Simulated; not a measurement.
Clean, relaxed (100) surface of LaPb3, space group Pm-3m (No. 221) (top face towards +c; held atoms: 1, 2, 3, 4):

```xyz
8
Lattice="4.8816 0.0000 0.0000 0.0000 4.8816 0.0000 0.0000 0.0000 24.3224" Properties=species:S:1:pos:R:3 pbc="T T T"
Pb    2.4408    0.0000    8.5000
Pb    0.0000    2.4408    8.5000
La    0.0000    0.0000   10.9408
Pb    2.4408    2.4408   10.9408
Pb    2.4408    0.0000   13.3545
Pb    0.0000    2.4408   13.3545
La    0.0000    0.0000   15.5817
Pb    2.4408    2.4408   15.8344
```

These are results of DFT PBEsol, scalar-relativistic, plane waves, PAW, not measurements. Settings: cutoff 420 eV, Γ-centred mesh 6×6×1 on the computed 8-atom cell, Gaussian smearing of 0.10 eV; no spin polarisation. The cell repeats along c with a dipole correction in the vacuum.

N (atom) is put at the hollow (La-La) at (0.00, 0.50) site, one adsorbate per 23.8 Å², and relaxed. The adsorption energy is E(slab + adsorbate) − E(slab) − E(free adsorbate, spin-polarised where open-shell). Heights count from the highest slab atom after relaxation. Bonded neighbours lie within 1.25 times the sum of covalent radii. With the adsorbate the cell is lengthened along c to keep the vacuum.

Q: How strongly does it bind, and where does its anchoring atom end?

A: -5.22 eV; at (0.00, 0.50), 5 bonded neighbours.

Q: How high does its anchoring atom sit over the highest slab atom, and what is the shortest contact with the surface?

A: -0.55 Å; N–Pb 2.26 Å.

Q: The clean face has a work function of 3.27 eV. How does the adsorbate change it?

A: By -0.26 eV.

Each end is the local minimum or symmetric point that its start leads to. On a slab this thin, differences under about 0.1 eV aren't settled.

Spin-orbit coupling is left out, which matters for the bands of heavy elements. Spin polarisation was left out, and a magnetic state may lie lower. The AuCu3 structure is a prototype's; whether LaPb3 takes it wasn't checked.

Half the bond energy of N2 is 5.44 eV at this level, so against ½ N2 the lowest end of the 3 starts lies at -5.22 + 5.44 = +0.22 eV: two such adatoms would gain energy by leaving as N2.

Wall time of the runs, where recorded: PBEsol cell relaxation (4 atoms), 15 s; PBEsol relaxation (4 runs, 8 to 9 atoms), 46 s to 4.6 min each. They ran on 4 threads of Arm Neoverse V1. Launch command: `dft run input.yaml --threads 4 --pin off --max-ram 10240MiB --backend cpu --events-out ev --progress --plain --runs-dir out`. Each time covers all that its run computed. The hosts were shared, and the program was a development build.
